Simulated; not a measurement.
input.yaml

```yaml
crystal:
  lattice:
    - [2.4035660678, -3.9197072492, 0.0]
    - [2.4035660678, 3.9197072492, 0.0]
    - [0.0, 0.0, 4.6179262582]
  atoms:
    - { symbol: Ga, position: [0.8425682565, 0.1574317435, 0.0838959414] }
    - { symbol: Ga, position: [0.6574317435, 0.3425682565, 0.5838959414] }
    - { symbol: Ga, position: [0.1574317435, 0.8425682565, 0.9161040586] }
    - { symbol: Ga, position: [0.3425682565, 0.6574317435, 0.4161040586] }
hamiltonian:
  xc: blyp
  pseudopotentials:
    kind: paw
    paw:
      Ga: "pseudopotentials/Ga.paw"
basis:
  ecutwfc: 420
  fft_grid_basis: typed
kpoints:
  mp_grid: { grid: [10, 10, 9], shift: [0, 0, 0] }
magnetization:
  spin_polarized: false
scf:
  occupations: { method: fermi_dirac, width: 0.1 }
output:
  stress: true
```

Terminal output

```
Engine: dft, x86_64-unknown-linux-gnu
Pseudopotentials: kind: paw
Pseudopotential: Ga, paw, valence charge 13, recommended cutoff 420 eV (normal) 
Functional definition: BLYP
  parameter beta = 0.0042
  parameter a = 0.04918
  parameter b = 0.132
  parameter c = 0.2533
  parameter d = 0.349
  exchange = b88_x(beta = beta)
  correlation = lyp_c(a = a, b = b, c = c, d = d)
Crystal: 4 atoms, lattice volume = 87.014 Å³
Basis set: ecut = 420 eV, 1699 PW (Γ), exchange–correlation on 64×64×64 points (8 copies of the dense FFT grid, shifted against one another)
Bands: 30, of which v1, the nominal top of the filled ones, is band 26 counted from 1 (25 counted from 0)
Symmetry: 8 space group operations
Space group: Cmce (ITA 64), of the structure as read, at distance tolerance 4.4e-5 Å
k-points: 155 of 900
Non-local potential: Ga, projectors of the file, l = 0: 2, l = 1: 2, l = 2: 3, l = 3: 1
PAW form: soft (Blöchl's): semilocal exchange-correlation on the pseudo side does not see the compensation charge
PAW frozen core: Ga, regenerated for the run's functional, and the local potential with it (the file was generated under x = pbe(κ = 0.804, μ = 0.2195149727645171), c = pbe(β = 0.06672455060314922))
PAW one-centre angular grid: Ga, 590 points (default); XC on 64 Gauss nodes
Initial density: superposition of atomic densities (neutral atoms: chi_scale 0, normalization atom), corrected by the library's trained network
Initial wavefunctions: pseudopotential atomic-orbital guess
Functional: x = b88, c = lyp
SCF iter   1: F=—  HF=-15171.447536 eV  |F-HF|=—  |Δ(HF+E_count)|=         —  Δρ=7.74e-3  dr2=3.70e-2  ethr=1.77e-3  ⟨swp⟩=5.7  Hψ=17034  notcnv=0
SCF iter   2: F=—  HF=-15171.434723 eV  |F-HF|=—  |Δ(HF+E_count)|=   1.28e-2  Δρ=8.91e-4  dr2=5.76e-4  ethr=7.12e-5  ⟨swp⟩=2.3  Hψ=7888  notcnv=0
SCF iter   3: F=—  HF=-15171.435633 eV  |F-HF|=—  |Δ(HF+E_count)|=   9.10e-4  Δρ=9.49e-4  dr2=5.23e-4  ethr=1.11e-6  ⟨swp⟩=2.0  Hψ=8791  notcnv=0
SCF iter   4: F=—  HF=-15171.435197 eV  |F-HF|=—  |Δ(HF+E_count)|=   4.37e-4  Δρ=2.20e-4  dr2=2.37e-5  ethr=1.01e-6  ⟨swp⟩=2.0  Hψ=8694  notcnv=0
SCF iter   5: F=—  HF=-15171.435185 eV  |F-HF|=—  |Δ(HF+E_count)|=   1.19e-5  Δρ=5.02e-5  dr2=2.28e-6  ethr=4.55e-8  ⟨swp⟩=2.0  Hψ=8697  notcnv=0
SCF iter   6: F=-15171.435186 eV  HF=-15171.435186 eV  |F-HF|=2.19e-7  |Δ(HF+E_count)|=   1.46e-6  Δρ=1.15e-5  dr2=5.57e-8  ethr=1.92e-10  ⟨swp⟩=2.7  Hψ=19391  notcnv=0
SCF 1 converged in 6 iterations: F = -15171.435186 eV  dr2 = 5.57e-8
SCF converged after 6 iterations
Free energy (F): -15171.435186 eV
Harris-Foulkes:  -15171.435186 eV  (|F-HF|=2.19e-7)
Internal energy: -15171.395294 eV  (E = F + TS)
E sigma→0 (E₀):  -15171.415240 eV
Entropy (-TS):   -0.039893 eV (-9.973 meV/atom)
Fermi energy:    8.134623 eV
--- Per-component energies (eV) ---
  E_band       = -221.962873
  E_kinetic    = 460.451643
  E_local      = -7865.984443  (includes V_loc(G=0)·N_el)
  E_nonlocal   = 1669.659571
  E_hartree    = 3678.798333
  E_xc         = -273.149648
  E_vxc        = -225.902036  (∫ρ·V_xc dr)
  E_paw        = -7985.536069  (= ΣΔE_a)
  E_vpaw       = -1617.778641  (= ΣTr[D̂ρ^β])
  E_aug_tail   = -0.000504  (compensation charges beyond the density's cutoff)
  E_ewald      = -4855.698721
  E_core_change = 0.064545  (= ΣΔE_core)
  E_smearing   = -0.039893  (= −TS)
  E_closure    = -0.000000  (closes the sum)
  Σ components = -15171.435186   (vs F -15171.435186, Δ=0.00e0)
--- Stress (GPa, compression-positive) ---
        1.181597       0.000000       0.000000
        0.000000       1.328997       0.000000
        0.000000       0.000000       1.756046
  P = ⅓ Tr σ = 1.4222 GPa (14.222 kbar)
```

Run time: the BLYP equation of state behind this (4 atoms in its input) took 19 s (wall time) on one thread (processor not recorded). The program was a development build.
